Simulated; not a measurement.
Level of theory: DFT PBE, scalar-relativistic, plane waves, PAW. Settings: cutoff 420 eV, Γ-centred meshes spaced at most about 0.3 Å⁻¹, and about 0.25 Å⁻¹ or finer for metals (2π included), Gaussian smearing. No spin polarisation.

All energies are static (0 K, no zero-point motion).

Two forms of AlB2Sb3 were relaxed alike.

1. Space group P6_3mc (No. 186), hexagonal, a = 3.900 Å, c = 19.930 Å. Al has 4 Sb at 2.56–2.69 Å; B on its first site has 4 Sb at 2.30–2.36 Å; B on its second site has 4 Sb at 2.31–2.37 Å; around Sb on its first site lie 1 B at 2.30 Å and 3 Al at 2.56 Å; Sb on its second site is surrounded by 4 B at 2.31–2.36 Å; 1 more site not described.

2. Space group Cc (No. 9), monoclinic, a = 6.851 Å, b = 11.923 Å, c = 6.777 Å, β = 108.7°. Around Al lie 4 Sb at 2.61–2.65 Å; B on its first site has 4 Sb at 2.29–2.33 Å; B on its second site has 4 Sb at 2.30–2.38 Å; Sb on its first site has 3 B at 2.31–2.33 Å and 1 Al at 2.64 Å; Sb on its second site has 2 B at 2.29–2.30 Å and 2 Al at 2.61–2.65 Å; 1 more site not described.

Question: Which would you expect to be lower, and how large is the difference?

Answer: Cell 2 is lower, by 63 meV/atom. Cell 1 has Al and B ordered on wurtzite sites, space group P6_3mc (No. 186), 21.9 Å³/atom and no gap on its mesh; cell 2 has Al and B ordered on zinc blende sites, space group Cc (No. 9), 21.8 Å³/atom and a gap of 0.51 eV. Even the lower one lies +0.30 eV/atom against the reference forms of the elements (uncorrected), so neither is stable at this level. Both come from invented guesses. The lowest form computed isn't among them: it has Al and B ordered on wurtzite sites, space group Cmc2_1 (No. 36), 21.7 Å³/atom and lies 21 meV/atom below the best shown.

Spin–orbit coupling, which can matter for Sb, is left out. Kohn–Sham gaps at this level usually fall short of measured ones. The missing spin–orbit coupling can work the other way here. Cells relaxed within their symmetry can be saddle points. Some types were kept out of the candidates beforehand, so the set may lack a known form.
